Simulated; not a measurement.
**Pressure against volume in SiC3**

The cell was found from a proposed guess, not taken from experiment.

Computed with DFT PBE, scalar-relativistic, plane waves, PAW. Cutoff 420 eV, Γ-centred 6×6×6 mesh (8-atom cell), Gaussian smearing of 0.02 eV, no spin polarisation.

```
CELL_PARAMETERS angstrom
2.81584 1.62572 3.32798
-2.81584 1.62572 3.32798
0.00000 -3.25145 3.32798
ATOMIC_POSITIONS crystal
Si 0.62304 0.62304 0.62304
Si 0.37696 0.37696 0.37696
C 0.70920 0.14598 0.14598
C 0.85402 0.29080 0.85402
C 0.14598 0.70920 0.14598
C 0.29080 0.85402 0.85402
C 0.14598 0.14598 0.70920
C 0.85402 0.85402 0.29080
```

The cell was set to several volumes, with shape and atoms relaxed at each where symmetry leaves them free. Pressure is positive in compression, and energies count from the lowest row.

```csv
row,V (Å³/atom),P (GPa),ΔE (meV/atom),gap on mesh (eV)
1,10.055,11.73,45.6,0.49
2,10.398,?,?,?
3,10.740,5.11,10.4,0.70
4,11.083,2.41,2.5,0.80
5,11.426,-0.03,0.0,0.89
6,11.769,-2.18,2.3,0.98
7,12.112,-4.02,8.9,1.06
8,12.569,-6.11,23.2,1.14
```

Question: Find B = −V·ΔP/ΔV from rows 4 and 6 and from rows 1 and 3, and from the two its slope B′ and its value B0 at zero pressure.

Answer: Rows 4 and 6 give −(11.083 + 11.769)/2 × (-2.18 − (2.41))/(11.769 − 11.083) = 76.5 GPa at a mean pressure of 0.11 GPa. Rows 1 and 3 give −(10.055 + 10.740)/2 × (5.11 − (11.73))/(10.740 − 10.055) = 100.5 GPa at a mean pressure of 8.42 GPa. So B′ = (100.5 − 76.5)/(8.42 − (0.11)) = 2.89 and B0 = 76.5 − 2.89 × (0.11) = 76.2 GPa. A third-order Birch–Murnaghan fit to all the energies gives B0 = 74.4 GPa and B′ = 3.3.

Question: Estimate the pressure and energy of row 2.

Answer: From row 5, V0 = 11.426 × (1 + (-0.03)/76.2) = 11.422 Å³/atom. Murnaghan's form P = (B0/B′)·[(V0/V)^B′ − 1] gives (76.2/2.89) × [(11.422/10.398)^2.89 − 1] = 8.22 GPa; the computed pressure is 8.18 GPa, so the estimate is off by +0.04 GPa. The work of compression from row 3, with the mean of the two pressures, gives ΔE = 10.4 + (8.22 + 5.11)/2 × (10.740 − 10.398)/160.2 × 1000 = 24.6 meV/atom (1 eV/Å³ = 160.2 GPa); the computed value is 24.4 meV/atom.

Question: Fit the gap against pressure through the other rows and estimate it at the computed pressure of row 2.

Answer: Over the 7 rows the mean pressure is 0.9871 GPa and the mean gap is 0.866 eV. The sums of products of deviations are S_xx = 220.9 and S_xy = -8.119, so the slope is -8.119/220.9 = -0.03675 (r = -1.00, rms misfit 0.01 eV). At 8.18 GPa the line gives 0.866 + (-0.03675) × (8.18 − 0.9871) = 0.60 eV. The computed value is 0.59 eV, so the line is off by +0.01 eV, less than the largest miss among the fitted rows (0.02 eV).

Kohn–Sham gaps at this level usually fall short of measured ones. All volumes keep the k mesh of the relaxed cell. A later test with randomly moved atoms came back to the same energy, though modes that don't fit the test's cell weren't probed.

Wall times with 8 atoms in the input, where recorded: PBE fixed-volume relaxation (7 runs), 16 to 25 s each; PBE cell relaxation (2 runs), 17 to 18 s each. They ran on one thread of Arm Neoverse V2. Launch command: `dft run input.yaml --threads 1 --pin off --max-ram 2560MiB --backend cpu --events-out ev --progress --plain --runs-dir out`. The times give a sense of scale, and aren't a controlled comparison. The hosts were shared, and the program was a development build.
